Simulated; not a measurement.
Level of theory: DFT PBE, scalar-relativistic, plane waves, PAW. Several structures of SiAs₄ were relaxed, and the powder pattern of one of them was computed from 10° to 70° in 2θ (λ = 1.5406 Å; lines under 1 % are left out).

Cu Kα1 powder pattern (kinematic, no thermal factors).
2θ (°) (relative intensity): 20.99 (5), 29.85 (93), 36.78 (2), 42.73 (100), 52.99 (24), 57.62 (1), 62.02 (16)

Question: Which structure gives it?
A.

Space group Pm-3m (No. 221). a = 4.745 Å, b = 4.745 Å, c = 4.745 Å, α = 90.00°, β = 90.00°, γ = 90.00°
```
atom  site  symmetry       x       y       z
  Si    1b      m-3m  0.5000  0.5000  0.5000
  As    1a      m-3m  0.0000  0.0000  0.0000
  As    3c    4/mm.m  0.5000  0.5000  0.0000
```

B.

Space group Im-3m (No. 229). a = 5.981 Å, b = 5.981 Å, c = 5.981 Å, α = 90.00°, β = 90.00°, γ = 90.00°
```
atom  site  symmetry       x       y       z
  Si    2a      m-3m  0.0000  0.0000  0.0000
  As    8c      .-3m  0.2500  0.2500  0.2500
```

C.

Space group Immm (No. 71). a = 3.560 Å, b = 5.621 Å, c = 10.286 Å, α = 90.00°, β = 90.00°, γ = 90.00°
```tsv
atom	site	symmetry	x	y	z
Si	2a	mmm	0.0000	0.0000	0.0000
As	8l	m..	0.5000	0.2567	0.8452
```

D.

Space group I4/m (No. 87). a = 7.992 Å, b = 7.992 Å, c = 3.499 Å, α = 90.00°, β = 90.00°, γ = 90.00°
| atom | site | symmetry | x | y | z |
| --- | --- | --- | --- | --- | --- |
| Si | 2a | 4/m.. | 0.0000 | 0.0000 | 0.0000 |
| As | 8h | m.. | 0.2190 | 0.6448 | 0.5000 |

Answer: B. Its strongest line, at 2θ = 42.73°, has d = λ/(2 sin θ) = 2.115 Å and is the (2 2 0) reflection of the conventional Im-3m cell with a = 5.981 Å. The others have their strongest lines at 32.7° (A); 36.3° (C); 35.9° (D).

The cells needn't be stable.
